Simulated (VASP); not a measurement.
# Co (R-3m) in VASP: a series of runs, part 3 of 3

VASP 6.6.1. The steps go on from the part before.

### 6 Relaxation of cell and atoms, PBEsol

This run uses another cell than the first one: it holds 2 atoms, not 3.

INCAR reads:

```
SYSTEM = Co
PREC     = Accurate       ! precision mode
ENCUT    = 600            ! plane-wave cutoff, eV
EDIFF    = 1E-6           ! SCF threshold, eV
ISMEAR   = 0              ! smearing method
SIGMA    = 0.1            ! smearing width, eV
LREAL    = .FALSE.        ! projectors in reciprocal space
LASPH    = .TRUE.         ! aspherical terms in the spheres
NELM     = 100            ! most SCF steps
ALGO     = Fast           ! electronic algorithm
ISIF     = 3              ! what is computed and relaxed
LWAVE    = .FALSE.        ! write WAVECAR
LCHARG   = .FALSE.        ! write CHGCAR
GGA      = PS             ! functional
IBRION   = 2              ! ionic algorithm
NSW      = 90             ! ionic steps
EDIFFG   = -0.04          ! ionic threshold
```

KPOINTS reads:

```
regular mesh
0
G
  6 6 6
  0 0 0
```

POSCAR reads:

```
Co
1.0
    0.0000000000      2.3137151500      2.3137151500
    2.3137151500      0.0000000000      2.3137151500
    2.3137151500      2.3137151500      0.0000000000
Co
2
Direct
    0.5000000000      0.5000000000      0.5000000000
    0.7500000000      0.7500000000      0.7500000000
```

Potentials or basis: VASP PAW PBE potentials, release 64 (Co).

Launch:

```
cat potpaw_PBE.64/Co/POTCAR > POTCAR
mpirun -np 1 vasp_std > vasp.out
```

OUTCAR:

```text
SYSTEM = Co
   PREC = Accurate
   ENCUT = 600
   EDIFF = 1E-6
   ISMEAR = 0
   LREAL = .FALSE.
   LASPH = .TRUE.
   NELM = 100
   ISIF = 3
   GGA = PS
   IBRION = 2
   NSW = 90
   EDIFFG = -0.04

 ion  position               nearest neighbor table
   1  0.500  0.500  0.500-   2 2.00   2 2.00   2 2.00   2 2.00
   2  0.750  0.750  0.750-   1 2.00   1 2.00   1 2.00   1 2.00

  LATTYP: Found a face centered cubic cell.
 ALAT       =     4.6274303000

  Lattice vectors:

 A1 = (   0.0000000000,   2.3137151500,   2.3137151500)
 A2 = (   2.3137151500,   0.0000000000,   2.3137151500)
 A3 = (   2.3137151500,   2.3137151500,   0.0000000000)

Analysis of symmetry for initial positions (statically):
=====================================================================
 Subroutine PRICEL returns:
 Original cell was already a primitive cell.

 Routine SETGRP: Setting up the symmetry group for a
[... 174 lines left out ...]
  in kB      250.8042789    250.8042789    250.8042789      0.0000000      0.0000000     -0.0000000
  external PRESSURE =     250.8042789 kB  Pullay stress =       0.0000000 kB
[... 59 lines left out ...]
--------------------------------------- Ionic step        3  -------------------------------------------

 number of electron      18.0000005 magnetization

 Free energy of the ion-electron system (eV)
  ---------------------------------------------------
  ext. energy  EPLUGINS =         0.00000000
  ---------------------------------------------------
  free energy    TOTEN  =       -12.66216662 eV

  energy without entropy =      -12.64398360  energy(sigma->0) =      -12.65307511

 E-fermi :   6.8154     XC(G=0): -11.8256

 val. band max:        6.7587613272   @ k =   0.5000   0.3333   0.1667
 cond. band min:       6.8354423509   @ k =  -0.1667   0.1667   0.0000
 fundamental gap:      0.0766810237
 Fermi energy:         6.8153505273

 k-point     1 :       0.0000    0.0000    0.0000
  band No.  band energies     occupation
      1      -0.4199      2.00000
      2       3.5496      2.00000
      3       3.5496      2.00000
      4       3.7385      2.00000
      5       3.7385      2.00000
      6       3.7385      2.00000
      7       5.6724      2.00000
      8       5.6724      2.00000
      9       5.6724      2.00000
     10       7.1343      0.00001
     11       7.1343      0.00001
     12      20.6102      0.00000
     13      20.6249      0.00000
[... 267 lines left out ...]
  FREE ENERGIE OF THE ION-ELECTRON SYSTEM (eV)
  ---------------------------------------------------
  free  energy   TOTEN  =       -12.6621666234 eV

  energy  without entropy=      -12.6439836001  energy(sigma->0) =      -12.65307511

 reached required accuracy - stopping structural energy minimisation
```

OSZICAR:

```text
N       E                     dE             d eps       ncg     rms          rms(c)
DAV:   1     0.985280835193E+02    0.98528E+02   -0.93394E+03   416   0.201E+03
DAV:   2    -0.107180940618E+02   -0.10925E+03   -0.10106E+03   416   0.305E+02
DAV:   3    -0.140676978192E+02   -0.33496E+01   -0.32181E+01   441   0.762E+01
[... 37 lines left out ...]
RMM:   8    -0.126622109466E+02   -0.83784E-04   -0.10270E-03   416   0.512E-01    0.802E-02
RMM:   9    -0.126621475846E+02    0.63362E-04   -0.36656E-04   420   0.312E-01    0.849E-03
RMM:  10    -0.126621643710E+02   -0.16786E-04   -0.16620E-04   453   0.866E-02    0.116E-02
RMM:  11    -0.126621665006E+02   -0.21296E-05   -0.21183E-05   379   0.369E-02    0.127E-02
RMM:  12    -0.126621666234E+02   -0.12282E-06   -0.35597E-06   286   0.155E-02
   3 F= -.12662167E+02 E0= -.12653075E+02  d E =-.227897E+00
```

CONTCAR:

```text
Co
   1.00000000000000
    -0.0000000000000000    2.4145705876965677    2.4145705876965677
     2.4145705876965677    0.0000000000000000    2.4145705876965677
     2.4145705876965677    2.4145705876965677    0.0000000000000000
  Co
     2
Direct
     0.5000000000000000    0.5000000000000000    0.5000000000000000
     0.7500000000000000    0.7500000000000000    0.7500000000000000

  0.00000000E+00  0.00000000E+00  0.00000000E+00
  0.00000000E+00  0.00000000E+00  0.00000000E+00
```

Run time: 17 s. Hardware: 1 thread of Intel Xeon 6975P-C (Granite Rapids), shared host; peak memory 0.16 GiB.

Results:

```yaml
Free_energy: -12.6622 eV
Relaxed_volume: 14.08 Å³/atom
Relaxed_cell: a = 3.415 Å, b = 3.415 Å, c = 3.415 Å, α = 60.00°, β = 60.00°, γ = 60.00°
Space_group_after_relaxing_to_0.05_Å: Fd-3m (No. 227)
Energy_gained_by_relaxing: 113.9 meV/atom
Ionic_steps: 3
Pressure_after_relaxing: -0.4 GPa
Band_gap_on_the_k_mesh: none (metal or under the smearing width)
```

The path:
```
step  energy change (eV)  largest force (eV/Å)  pressure (GPa)  volume (Å³)
   1              0.0000                0.0000           25.08        24.77
   2              0.0084                0.0000          -15.32        32.39
   3             -0.2279                0.0000           -0.36        28.15
```

Final structure:
```
Co
1.0
     0.00000    2.41457    2.41457
     2.41457    0.00000    2.41457
     2.41457    2.41457    0.00000
Co
2
Direct
  0.50000 0.50000 0.50000
  0.75000 0.75000 0.75000
```

Levels at points of the mesh, in eV from the Fermi level:
```csv
k point,band 6,band 7,band 8,band 9,band 10,band 11,band 12,band 13
"(0.00, 0.00, 0.00)",-3.08,-1.14,-1.14,-1.14,0.32,0.32,13.79,13.81
"(0.50, 0.00, 0.00)",-3.09,-1.64,-0.63,-0.63,0.09,0.09,1.57,10.12
"(0.50, 0.50, 0.00)",-2.11,-1.44,-1.44,0.27,0.27,1.94,1.94,5.00
```

Caveat: the k mesh is coarse (spacing up to 0.39 Å⁻¹), so the values aren't converged; the PAW data sets were made with another functional, which shifts forces and pressure a little; the run has no spin polarisation. Spin polarisation is off, so any magnetic state and its effect on volume and gap are missing.

### 7 Overview

```tsv
task	spin	cell	k mesh	cutoff (eV)	mesh quality	gap on the mesh (eV)	pressure (GPa)	moment (μB)	largest force (eV/Å)
single point	collinear, typed start	R-3m, 10.35 Å³/atom	9 × 9 × 9	520	not flagged	none	-1.1	4.60	0.01
single point	collinear, typed start	R-3m, 12.6 Å³/atom	9 × 9 × 9	520	not flagged	none	-29.0	5.29	0.02
single point	collinear, typed start	I4_1/amd, 11.13 Å³/atom	8 × 8 × 8	520	coarse	none	6.1	3.42	-
single point	off	Fd-3m, 14.18 Å³/atom	6 × 6 × 6	520	coarse	none	-1.4	-	-
relaxation of cell and atoms	off	relaxed	6 × 6 × 6	600	coarse	none	-0.4	-	-
```

Alike in all rows: level PBEsol; potentials or basis VASP PAW PBE potentials, release 64 (Co); smearing gaussian 0.1 eV.

Caveats: some runs use coarse meshes; the PAW data sets were made with another functional, which shifts forces and pressure a little; the pressure on the cell as given is tens of GPa (some runs).

Absolute energies hang on the potentials; compare differences alone.
